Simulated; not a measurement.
# HfTiO4: the band gap up the ladder of functionals

An exercise on one series of results from a longer session: the logs are not shown, and one member is left open.

The runs shown are made with an electronic-structure code. PAW datasets, plane waves. These are computed values for a spin-unpolarised cell that may be hypothetical; none is a measurement.

## Starting point

The cell was relaxed beforehand with r2SCAN.

The symmetry is R-3m (No. 166, trigonal); a = 3.509 Å, c = 16.876 Å in the conventional setting, 10.00 Å³ an atom. Near Ti stand 8 O at 2.06–2.12 Å; near O stand 1 Ti at 2.06 Å and 3 Hf at 2.16 Å; near O stand 3 Ti at 2.12 Å and 1 Hf at 2.18 Å and 3 O at 2.39 Å; near Hf stand 8 O at 2.16–2.18 Å.

The structure in full:

Space group R-3m:H (No. 166). a = 3.509 Å, b = 3.509 Å, c = 16.876 Å, α = 90.00°, β = 90.00°, γ = 120.00°
```tsv
atom	site	symmetry	x	y	z
Ti	3a	-3m	0.0000	0.0000	0.0000
O	6c	3m	0.3333	0.6667	0.7885
O	6c	3m	0.6667	0.3333	0.7041
Hf	3b	-3m	0.6667	0.3333	0.8333
```

The first run:

input.yaml reads:

```yaml
crystal:
  lattice:
    - [1.7546157009, 1.0130278455, 5.6254124944]
    - [-1.7546157009, 1.0130278455, 5.6254124944]
    - [0.0, -2.0260556961, 5.6254124935]
  atoms:
    - { symbol: Ti, position: [0.0, 0.0, 0.0] }
    - { symbol: O, position: [0.1218412028, 0.1218412028, 0.1218412028] }
    - { symbol: O, position: [0.3707467362, 0.3707467362, 0.3707467362] }
    - { symbol: Hf, position: [0.5, 0.5, 0.5] }
    - { symbol: O, position: [0.6292532638, 0.6292532638, 0.6292532638] }
    - { symbol: O, position: [0.8781587972, 0.8781587972, 0.8781587972] }
kpoints:
  mp_grid: { grid: [8, 8, 8] }
  band_path:
    path:
      - [[0.0, 0.0, 0.0], [0.5, 0.5, 0.5], [0.8117139768911, 0.1882860231089, 0.5]]
      - [[0.5, -0.1882860231089, 0.1882860231089], [0.5, 3.540913928873e-16, 1.815046637612e-16], [0.0, 0.0, 0.0], [0.3441430115544, -0.3441430115544, -6.064979963696e-17]]
      - [[0.6558569884456, 5.387953975484e-17, 0.3441430115544], [0.5, -2.803522307882e-16, 0.5], [0.0, 0.0, 0.0]]
    npoints: 10
hamiltonian:
  xc: pbe
scf:
  occupations: { method: fermi_dirac, width: 0.02 }
  n_extra_bands: 5
output:
  forces: true
  stress: true
  eigenvalues: true
  write_density: true
  write_potential: true
  elf: true
  volumetric_format: npy
```

Command:

```bash
> dft run input.yaml --threads 4 --pin off --max-ram 6451MiB --backend cpu --events-out ev --progress --plain --runs-dir out
```

Among the steps run: Band structure with PBE; Single point with r2SCAN; Single point with HSE06; Single point with PBE+SOC; PBE0 at the same geometry.

One table of the session follows, with a row left open; its other results are not shown here.

| level | gap (eV) |
| --- | --- |
| PBE | 1.53 |
| r2SCAN | 1.89 |
| HSE06 | ? |
| PBE+SOC | 1.53 |
| PBE0 | 3.80 |

Q: Estimate the row for HSE06 from the others.

As computed: gap (eV): 3.07. In the column «gap (eV)» it lies between r2SCAN (1.89) and PBE0 (3.80).

Meshes: PBE 8×8×8, r2SCAN 8×8×8, HSE06 6×6×6, PBE+SOC 8×8×8, PBE0 6×6×6

PBE+SOC gives the least gap, 1.53 eV, and PBE0 the largest, 3.80 eV. PBE reaches 50 % of the HSE06 value, and r2SCAN 62 %. PBE0 lies 0.73 eV above HSE06, which differs from it by screening the long-range exchange.

To keep in mind: Warnings in the runs' records: stress scf threshold loose, stress exchange threshold loose.

Run times: 5 timed runs behind this (inputs of 6 atoms) took 3.8 s to 3.1 min of wall time each (median 30 s), on 4 threads of Intel Xeon Platinum 8259CL (Skylake/Cascade Lake). Among them: PBE band structure, 3.8 s; r2SCAN single point, 6.4 s; HSE06 single point, 3 min; PBE0 single point, 3.1 min. This isn't a like-for-like benchmark. The hosts were shared, so the times are rough. The program was a development build.
